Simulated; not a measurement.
**AlTlS3 in 4 trial structures**

AlTlS3 was placed in 4 structures, borrowed from other compounds or built from prototypes, and relaxed with PBEsol and then r2SCAN+rVV10, symmetry kept. Energies are static, from a final single point; gaps are the least over its mesh and special points. Simulated, non-magnetic, generated structures, which need not be known phases.

```csv
start,ends in,volume (Å³/atom),"energy, r2SCAN+rVV10 (meV/atom)","gap, r2SCAN+rVV10 (eV)",shaken (PBEsol)
KNbO3 type (No. 160),R3m,32.72,565,metal,falls 413 meV
KZnF3 type (No. 221),Pm-3m,26.32,1419,metal,falls 1245 meV
NaNbO3 type (No. 161),R3c,19.86,41,1.08,not tested
NaNbO3 type (No. 148),R-3,20.37,0,0.77,not tested
```
Energies count from the lowest cell; the last column tells what a randomly displaced small cell does when relaxed without symmetry, which tests only the distortions that fit it.

Of the symmetric cells the lowest is the one started from NaNbO3 type (No. 148), which ends in R-3 (No. 148), 41 meV an atom below the next (NaNbO3 type (No. 161)). Other structures, not tried here, could lie lower.

The cells shaken are PBEsol's, whose volumes can differ from those tabled by ten per cent. The falls are PBEsol's, in meV an atom on the shaken cell's own mesh; a cell that falls isn't a minimum, and its place in the table may change once it distorts.

The cells in order of energy (the first three):
- NaNbO3 type (No. 148): R-3, 20.37 Å³ an atom. Al is surrounded by 6 S at 2.41–2.42 Å; Tl is surrounded by 6 S at 2.55–3.00 Å; S is surrounded by 2 Al at 2.41–2.42 Å and 2 Tl at 2.55–3.00 Å.
- NaNbO3 type (No. 161): R3c, 19.86 Å³ an atom. Al has 6 S at 2.40–2.47 Å; Tl has 6 S at 2.55–2.90 Å; S has 2 Al at 2.40–2.47 Å and 2 Tl at 2.55–2.90 Å.
- KNbO3 type (No. 160): R3m, 32.72 Å³ an atom. Al is surrounded by 3 S at 2.18 Å; Tl is surrounded by 6 S at 2.59–2.96 Å; S is surrounded by 1 Al at 2.18 Å and 2 Tl at 2.59–2.96 Å.

The lowest symmetric cell:
```
CELL_PARAMETERS angstrom
3.18211 1.83719 5.80771
-3.18211 1.83719 5.80771
0.00000 -3.67438 5.80771
ATOMIC_POSITIONS crystal
Al 0.65976 0.65976 0.65976
Al 0.34024 0.34024 0.34024
Tl 0.87755 0.87755 0.87755
Tl 0.12245 0.12245 0.12245
S 0.06378 0.70379 0.46746
S 0.70379 0.46746 0.06378
S 0.46746 0.06378 0.70379
S 0.93622 0.29621 0.53254
S 0.29621 0.53254 0.93622
S 0.53254 0.93622 0.29621
```

Spin-orbit coupling is left out; in compounds of Pb, Bi, Tl or Hg it can lower a gap by up to about 1 eV, split its edges or invert the bands.

For some runs the program warns that the potential is rough where the density is thin, which bears on the empty states there.

Wall-clock times with 5 to 10 atoms in the input: r2SCAN+rVV10 single point (4 runs), 23 to 45 s each; PBEsol relaxation (6 runs), 11 s to 19 min each; r2SCAN+rVV10 relaxation (4 runs), 64 s to 2.7 min each. They ran on 2 to 4 threads of Arm Neoverse V1 or Intel Xeon at 2.5 GHz (Skylake/Cascade Lake). Launch command of the longest: `dft run input.yaml --threads 2 --pin off --max-ram 2211MiB --backend cpu --events-out ev --progress --plain --runs-dir out`. This isn't a like-for-like benchmark. The hosts were shared with other jobs. The program was a development build.
